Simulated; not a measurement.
Molecular dynamics on a 1×1×1 supercell (4 atoms) of MgGeAs2 (ordering on zincblende), relaxed with r2SCAN. Forces come from r2SCAN: a Nosé-Hoover thermostat at fixed volume, 300 K, steps of 1 fs. Classical nuclei, no spin polarisation; a few dozen steps show the first response, not equilibrium. The structure comes from a prototype and may be hypothetical.

```yaml
crystal:
  lattice:
    - [2.0679063753, 1.1939063024, 6.8086235773]
    - [-2.0679063753, 1.1939063024, 6.8086235773]
    - [0.0, -2.3878126049, 6.8086235773]
  atoms:
    - { symbol: Mg, position: [1.0069469508, 0.0069469508, 0.0069469508] }
    - { symbol: Ge, position: [0.4916926215, 0.4916926215, 0.4916926215] }
    - { symbol: As, position: [0.3772437646, 0.3772437646, 0.3772437646] }
    - { symbol: As, position: [0.8741166631, 0.8741166631, 0.8741166631] }
kpoints:
  mp_grid: { grid: [4, 4, 4] }
hamiltonian:
  xc: r2scan
scf:
  occupations: { method: fermi_dirac, width: 0.026 }
md:
  ensemble: nvt_nose_hoover
  temperature: 300
  timestep: 1.0
  n_steps: 30
  initial_velocities: maxwell_boltzmann
  seed: 6427
```

Command: `dft run input.yaml --threads 4 --pin off --max-ram 3686MiB --backend cpu --events-out ev --progress --plain --runs-dir out`.

Question: It ran on 4 threads of Arm Neoverse V1, on a shared host, load about 0.8 per core. About how long did it take, and what peak of host memory did it reach?

Answer: About 2.4 min, with a peak of 0.74 GiB.

| step | t (fs) | T (K) | free energy F from step 0 (meV/atom) | kinetic energy (meV/atom) | largest force (eV/Å) |
| --- | --- | --- | --- | --- | --- |
| 0 | 0 | 300 | 0.0 | 29.1 | 0.35 |
| 1 | 1 | 298 | 0.2 | 28.9 | 0.38 |
| 2 | 2 | 294 | 0.6 | 28.5 | 0.42 |
| 3 | 3 | 290 | 1.0 | 28.1 | 0.46 |
| 4 | 4 | 284 | 1.6 | 27.5 | 0.49 |
| 5 | 5 | 277 | 2.2 | 26.9 | 0.53 |
| 6 | 6 | 270 | 3.0 | 26.1 | 0.56 |
| 7 | 7 | 261 | 3.8 | 25.3 | 0.60 |
| 8 | 8 | 252 | 4.7 | 24.4 | 0.63 |
| 9 | 9 | 242 | 5.7 | 23.4 | 0.66 |
| 10 | 10 | 231 | 6.7 | 22.4 | 0.68 |
| 11 | 11 | 220 | 7.7 | 21.4 | 0.71 |
| 12 | 12 | 209 | 8.8 | 20.3 | 0.73 |
| 13 | 13 | 198 | 9.9 | 19.2 | 0.76 |
| 14 | 14 | 187 | 11.0 | 18.1 | 0.77 |
| 15 | 15 | 176 | 12.1 | 17.0 | 0.79 |
| 16 | 16 | 165 | 13.2 | 16.0 | 0.81 |
| 17 | 17 | 154 | 14.2 | 15.0 | 0.82 |
| 18 | 18 | 145 | 15.1 | 14.0 | 0.83 |
| 19 | 19 | 136 | 16.0 | 13.2 | 0.84 |
| 20 | 20 | 128 | 16.8 | 12.4 | 0.85 |
| 21 | 21 | 120 | 17.5 | 11.7 | 0.85 |
| 22 | 22 | 114 | 18.1 | 11.1 | 0.86 |
| 23 | 23 | 109 | 18.6 | 10.6 | 0.87 |
| 24 | 24 | 105 | 19.0 | 10.2 | 0.88 |
| 25 | 25 | 103 | 19.3 | 9.9 | 0.88 |
| 26 | 26 | 101 | 19.5 | 9.8 | 0.87 |
| 27 | 27 | 101 | 19.5 | 9.8 | 0.87 |
| 28 | 28 | 101 | 19.5 | 9.8 | 0.86 |
| 29 | 29 | 103 | 19.3 | 10.0 | 0.84 |
| 30 | 30 | 106 | 19.1 | 10.3 | 0.83 |

The temperature starts at 300 K, is lowest at step 27 (101 K, 27 fs) and ends at 106 K. The thermostat hasn't had time to restore it. The atoms start on their lattice sites with kinetic energy alone, so much of it first passes into potential energy. By the last step the atoms have moved 0.06 Å in the root mean square, the drift of the whole cell taken out, 0.08 Å at most.

Positions (Å) and forces (eV/Å) at step 30:
```
Mg   2.052   1.183   7.006     0.505   0.456  -0.452
Ge  -0.034   0.010  10.031     0.176  -0.418   0.652
As   0.043   0.058   7.736    -0.521  -0.459  -0.449
As  -0.004  -0.064  17.818    -0.160   0.421   0.249
```
